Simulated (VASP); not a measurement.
Write the native input for VASP 6.6.1 that does the following.

- Task: relaxation of cell and atoms
- Functional: PBE
- Potentials or basis: VASP PAW PBE potentials, release 64 (Sn_d, O)
- Cutoff: 600 eV
- k mesh: 10 × 10 × 10
- Occupations: gaussian, width 0.1 eV
- Spin: no spin polarisation
- Dipole correction: no
- Further INCAR settings: ALGO = Fast; EDIFF = 1e-07; IBRION = 2; EDIFFG = -0.01; NSW = 100; ISIF = 3

The structure of Sn3O lies in POSCAR:

```
Sn3O
1.0
    0.0000000000      3.5046254258      3.5046254258
    3.5046254258      0.0000000000      3.5046254258
    3.5046254258      3.5046254258      0.0000000000
Sn O
3 1
Direct
    0.5000000000      0.5000000000      0.5000000000
    0.2500000000      0.2500000000      0.2500000000
    0.7500000000      0.7500000000      0.7500000000
    0.0000000000      0.0000000000      0.0000000000
```

The cell was built by a generator and needn't be a form met in nature.

These files were run (other wordings do the same):

INCAR

```
PREC = Accurate ; ENCUT = 600
EDIFF = 1E-7 ; ISMEAR = 0
SIGMA = 0.1 ; LREAL = F
LASPH = T ; NELM = 100
ALGO = Fast ; ISIF = 3
LWAVE = F ; LCHARG = F
GGA = PE ; IBRION = 2
NSW = 100 ; EDIFFG = -0.01
```

KPOINTS

```
regular mesh
0
Gamma
  10 10 10
```

Potentials or basis: VASP PAW PBE potentials, release 64 (Sn_d, O).

Run with:

```bash
$ cat potpaw_PBE.64/Sn_d/POTCAR potpaw_PBE.64/O/POTCAR > POTCAR
$ mpirun -np 1 vasp_std > vasp.out
```

Results of the run:

```json
{
  "Relaxed volume": "21.38 Å³/atom",
  "Relaxed cell": "a = 4.945 Å, b = 4.945 Å, c = 4.945 Å, α = 60.00°, β = 60.00°, γ = 60.00°",
  "Space group after relaxing (to 0.05 Å)": "Fm-3m (No. 225)",
  "Energy gained by relaxing": "0.2 meV/atom",
  "Ionic steps": "3",
  "Pressure after relaxing": "0.0 GPa"
}
```

Wall time 2.8 min on 1 thread of Intel(R) Xeon(R) 6975P-C (Granite Rapids), on a shared host, peak memory 0.32 GiB.
